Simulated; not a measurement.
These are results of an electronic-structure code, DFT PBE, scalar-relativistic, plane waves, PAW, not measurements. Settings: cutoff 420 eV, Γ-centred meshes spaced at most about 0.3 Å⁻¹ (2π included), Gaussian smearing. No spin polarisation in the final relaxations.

All energies are static (0 K, no zero-point motion).

Two forms of Sn2GeO3 were relaxed alike.

A.

```
Sn Ge O
1.0
     3.79171    0.00000    0.00000
     0.00000    3.79171    0.00000
     0.00000    0.00000   14.70271
Sn Ge O
4 2 6
Direct
  0.00000 0.50000 0.08080
  0.00000 0.50000 0.40774
  0.50000 0.00000 0.91920
  0.50000 0.00000 0.59226
  0.00000 0.50000 0.73951
  0.50000 0.00000 0.26049
  0.00000 0.00000 0.67280
  0.00000 0.00000 0.00000
  0.00000 0.00000 0.32720
  0.50000 0.50000 0.67280
  0.50000 0.50000 0.00000
  0.50000 0.50000 0.32720
```

B.

```
Sn Ge O
1.0
     4.15040    0.00000    0.00000
     0.00000    3.51578    0.00000
    -0.31499    0.00000   14.90645
Sn Ge O
4 2 6
Cartesian
  4.1239 0.0000 1.1502
  3.9792 0.0000 6.0099
  -0.1810 0.0000 11.1743
  1.8920 1.7579 8.8426
  1.7410 1.7579 3.8442
  1.5695 1.7579 13.8898
  2.1489 0.0000 0.0774
  2.0067 0.0000 4.9377
  1.8910 0.0000 10.1583
  -0.1494 1.7579 14.7775
  0.0240 1.7579 4.7328
  -0.1837 1.7579 9.8440
```

Question: Which form is favoured at zero pressure, and by what margin per atom?

Answer: B is lower, by 4 meV/atom. A has space group P4/nmm (No. 129), 17.6 Å³/atom and a gap of 0.84 eV on its mesh; B has space group Pm (No. 6), 18.1 Å³/atom and a gap of 0.91 eV. Counting O atoms around Ge and Sn (those within 1.25 times the shortest such distance or 1.15 times the sum of covalent radii), A has Sn 4, Ge 4 and B has Sn 4, Ge 3. In A, Sn on its first site has 4 O at 2.24 Å; Ge is surrounded by 4 O at 2.13 Å; O on a site of symmetry 2mm has 2 Ge at 2.13 Å, 2 Sn at 2.24 Å and 4 O at 2.68 Å; 2 more sites not described. In B, around Sn on its first site lie 3 O at 2.18–2.25 Å and 1 O at 2.43 Å; around Ge on its first site lie 1 O at 1.93 Å and 2 O at 2.09 Å; O on its first site has 2 Ge at 2.09 Å, 1 Sn at 2.25 Å and 1 Sn at 2.43 Å; 9 more sites not described. Both come from invented guesses. A third cell relaxed alike, in Pmn2_1, lies 8 meV/atom below the lower of the two.

No dispersion correction is applied, so the spacing and binding between layers, chains or molecules are poorly described (P4/nmm, Pm), and this can change margins and order among such cells. Kohn–Sham gaps at this level usually fall short of measured ones. Cells relaxed within their symmetry can be saddle points.

Cost: 3 of the runs behind this (PBE cell relaxation; inputs of 12 atoms) took 3.4 to 7.4 min of wall time each, on one thread of Intel Xeon at 2.7 GHz. Launch command: `dft run input.yaml --threads 1 --pin off --max-ram 2560MiB --backend cpu --events-out ev --progress --plain --runs-dir out`. The hosts were shared, so the times are rough. The program was a development build.
